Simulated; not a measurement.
Molecular dynamics on a 2×2×2 supercell (32 atoms) of Li3Sb (BiF3 type), relaxed with r2SCAN. Forces come from PBEsol in a PAW code: a Langevin thermostat at fixed volume, 200 K, steps of 1 fs. Spin polarisation is off, nuclei are classical, and the run is far too short for thermal averages. The structure comes from a prototype and may be hypothetical.

```yaml
crystal:
  lattice:
    - [0.0, 6.5433510999, 6.5433510999]
    - [6.5433510999, 0.0, 6.5433510999]
    - [6.5433510999, 6.5433510999, 0.0]
  atoms:
    - { symbol: Li, position: [0.125, 0.125, 0.125] }
    - { symbol: Li, position: [0.375, 0.375, 0.375] }
    - { symbol: Li, position: [0.25, 0.25, 0.25] }
    - { symbol: Sb, position: [0.0, 0.0, 0.0] }
    - { symbol: Li, position: [0.125, 0.125, 0.625] }
    - { symbol: Li, position: [0.375, 0.375, 0.875] }
    - { symbol: Li, position: [0.25, 0.25, 0.75] }
    - { symbol: Sb, position: [0.0, 0.0, 0.5] }
    - { symbol: Li, position: [0.125, 0.625, 0.125] }
    - { symbol: Li, position: [0.375, 0.875, 0.375] }
    - { symbol: Li, position: [0.25, 0.75, 0.25] }
    - { symbol: Sb, position: [0.0, 0.5, 0.0] }
    - { symbol: Li, position: [0.125, 0.625, 0.625] }
    - { symbol: Li, position: [0.375, 0.875, 0.875] }
    - { symbol: Li, position: [0.25, 0.75, 0.75] }
    - { symbol: Sb, position: [0.0, 0.5, 0.5] }
    - { symbol: Li, position: [0.625, 0.125, 0.125] }
    - { symbol: Li, position: [0.875, 0.375, 0.375] }
    - { symbol: Li, position: [0.75, 0.25, 0.25] }
    - { symbol: Sb, position: [0.5, 0.0, 0.0] }
    - { symbol: Li, position: [0.625, 0.125, 0.625] }
    - { symbol: Li, position: [0.875, 0.375, 0.875] }
    - { symbol: Li, position: [0.75, 0.25, 0.75] }
    - { symbol: Sb, position: [0.5, 0.0, 0.5] }
    - { symbol: Li, position: [0.625, 0.625, 0.125] }
    - { symbol: Li, position: [0.875, 0.875, 0.375] }
    - { symbol: Li, position: [0.75, 0.75, 0.25] }
    - { symbol: Sb, position: [0.5, 0.5, 0.0] }
    - { symbol: Li, position: [0.625, 0.625, 0.625] }
    - { symbol: Li, position: [0.875, 0.875, 0.875] }
    - { symbol: Li, position: [0.75, 0.75, 0.75] }
    - { symbol: Sb, position: [0.5, 0.5, 0.5] }
kpoints:
  mp_grid: { grid: [2, 2, 2] }
hamiltonian:
  xc: pbesol
scf:
  occupations: { method: fermi_dirac, width: 0.02 }
md:
  ensemble: nvt_langevin
  temperature: 200
  timestep: 1.0
  n_steps: 30
  initial_velocities: maxwell_boltzmann
  seed: 2275
```

Run as `dft run input.yaml --threads 4 --pin off --max-ram 3686MiB --backend cpu --events-out ev --progress --plain --runs-dir out`. Wall time 5.5 min on 4 threads of Arm Neoverse N1 (shared host); peak host memory 2.3 GiB.

```
step  t (fs)  T (K)  free energy F from step 0 (meV/atom)  kinetic energy (meV/atom)  largest force (eV/Å)
   0       0    194                                   0.0                       25.0                  0.00
   1       1    190                                   0.1                       24.5                  0.04
   2       2    191                                   0.2                       24.7                  0.08
   3       3    180                                   0.5                       23.3                  0.12
   4       4    172                                   0.9                       22.3                  0.15
   5       5    176                                   1.3                       22.8                  0.19
   6       6    169                                   1.9                       21.8                  0.22
   7       7    162                                   2.6                       20.9                  0.26
   8       8    153                                   3.3                       19.8                  0.29
   9       9    144                                   4.1                       18.7                  0.33
  10      10    143                                   5.0                       18.5                  0.36
  11      11    140                                   5.9                       18.0                  0.40
  12      12    134                                   6.8                       17.4                  0.43
  13      13    129                                   7.7                       16.7                  0.46
  14      14    122                                   8.7                       15.8                  0.49
  15      15    117                                   9.6                       15.1                  0.52
  16      16    111                                  10.5                       14.3                  0.54
  17      17    101                                  11.3                       13.0                  0.57
  18      18    100                                  12.1                       12.9                  0.59
  19      19     99                                  12.9                       12.8                  0.61
  20      20     99                                  13.7                       12.9                  0.63
  21      21     96                                  14.4                       12.5                  0.65
  22      22     91                                  15.0                       11.8                  0.67
  23      23     86                                  15.6                       11.1                  0.68
  24      24     82                                  16.0                       10.6                  0.69
  25      25     83                                  16.4                       10.8                  0.71
  26      26     84                                  16.7                       10.9                  0.72
  27      27     81                                  17.0                       10.4                  0.72
  28      28     81                                  17.2                       10.4                  0.73
  29      29     81                                  17.3                       10.4                  0.72
  30      30     77                                  17.3                        9.9                  0.72
```

The temperature goes from 194 K to 77 K in 30 fs. The thermostat hasn't had time to restore it. The atoms start on their lattice sites with kinetic energy alone, so much of it first passes into potential energy. By the last step the atoms have moved 0.14 Å in the root mean square, the drift of the whole cell taken out, 0.31 Å at most.

Positions (Å) and forces (eV/Å) at step 30:
```
Li   1.701   1.789   1.582    -0.058  -0.488   0.133
Li   4.968   4.917   4.856    -0.096  -0.058   0.134
Li   3.259   3.214   3.106     0.158   0.034   0.151
Sb  -0.047   0.000   0.031     0.324  -0.034  -0.151
Li   4.985   4.922   1.696    -0.194   0.050  -0.113
Li   8.232   8.264   4.937    -0.162  -0.114  -0.087
Li   6.806   6.427   3.167    -0.175   0.295   0.089
Sb   3.343   3.274  -0.026    -0.170   0.001  -0.007
Li   5.019   1.724   5.010    -0.278  -0.058  -0.147
Li   8.227   4.986   8.093    -0.062  -0.115   0.203
Li   6.707   3.134   6.680    -0.176   0.269  -0.163
Sb   3.257   0.052   3.275     0.126  -0.003  -0.038
Li   8.245   4.848   4.835    -0.141   0.107   0.281
Li  11.503   8.195   8.199    -0.231  -0.059   0.053
Li   9.837   6.529   6.458     0.119   0.065   0.079
Sb   6.547   3.250   3.283     0.153  -0.017  -0.122
Li   1.786   4.801   4.798    -0.244   0.217   0.156
Li   4.962   8.122   8.078    -0.064   0.174   0.256
Li   3.387   6.460   6.722    -0.196   0.071  -0.326
Sb  -0.013   3.243   3.266     0.259   0.148  -0.187
Li   4.879   8.103   4.890     0.189   0.072  -0.042
Li   8.206  11.464   8.108     0.043  -0.094   0.075
Li   6.622   9.835   6.637    -0.033  -0.008  -0.163
Sb   3.289   6.547   3.267    -0.057  -0.098  -0.246
Li   4.810   4.937   8.183     0.295  -0.320   0.127
Li   8.214   8.038  11.381    -0.099   0.050   0.330
Li   6.470   6.476   9.871    -0.023  -0.128   0.038
Sb   3.250   3.288   6.548     0.103  -0.086   0.164
Li   7.933   8.006   8.201     0.642   0.312   0.083
Li  11.504  11.326  11.407    -0.107   0.189   0.057
Li   9.584   9.707   9.874     0.238  -0.074  -0.270
Sb   6.546   6.546   6.552    -0.085  -0.301  -0.348
```
